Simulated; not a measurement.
**Fe started in the widest void in diamond Si, 65 atoms, charge −1**

All numbers come from an electronic-structure code (PAW, plane waves, no spin–orbit coupling) at the single k point (¼, ¼, ¼) without its symmetry partners. The atoms were relaxed with PBEsol in a fixed cell; other functionals are single points on those atoms unless said otherwise. The valence top and gap of the host come from its small cell on a dense mesh, with the band extrema sought between the mesh points, lined up by the mean potential, PBEsol gap 0.46 eV, r²SCAN gap 0.76 eV. The charge correction uses an assumed dielectric constant of 11.7.

Cell: a = 10.866 Å, b = 10.866 Å, c = 10.866 Å, α = 90.00°, β = 90.00°, γ = 90.00°.

Nearest atoms after relaxation, from the placed atom (for vacancies from the middle of the vacant sites): Si at 2.33 Å, Si at 2.42 Å, Si at 2.42 Å, Si at 2.43 Å, Si at 2.65 Å, Si at 2.66 Å, Si at 2.67 Å, Si at 2.69 Å.

Chemical potentials μ are those of reference phases of the elements at zero temperature by the same functional (the usual solids, diamond for C, grey Sn, and the molecules H2, N2, O2, F2, Cl2, Br2 and S8).

```tsv
functional	E(defect) − E(host) − Σ nμ + q·E_VBM (eV)	monopole (eV)	alignment (eV)	formation energy at E_F = VBM (eV)	moment (μB)	wall time, shared host
PBEsol	1.97	0.16	-0.24	1.89	1.0 (absolute 2.7)	17 s on NVIDIA H100 (relaxation)
```

(1) Estimate the formation energy and moment that r²SCAN gives on these atoms.

(2) How does the monopole term follow by hand for this cubic cell?

r²SCAN one-electron levels near the gap (the ten most localised at most), from the host's valence top, not corrected for the charge's images:

```tsv
level (eV)	spin	filling	atoms sharing it	element of the atom with most weight
-0.10	down	1.00	3.7	Fe
0.07	down	1.00	5.8	Fe
0.07	down	1.00	5.9	Fe
0.87	up	1.00	52.5	spread
0.99	down	0.00	47.2	spread
1.02	down	0.00	49.7	spread
1.04	up	0.00	63.9	spread
1.05	up	0.00	64.0	spread
```

The charge may sit partly in a band of the host, at the cell's one k point and not at the band edge; then the formation energy is too high and the charge correction doesn't apply as it stands.

One k point and a cell of this size can leave errors of several tenths of an eV in such numbers.

## Answers

(1) 2.59 eV at E_F = VBM (2.68 eV before the monopole term 0.16 eV and the alignment -0.25 eV), moment 3.0 μB.

(2) q²·α·e²/(4πε₀)/(2εL) with the Madelung constant α = 2.837 and e²/4πε₀ = 14.40 eV·Å: 1 × 2.837 × 14.40 / (2 × 11.7 × 10.866) = 0.16 eV.
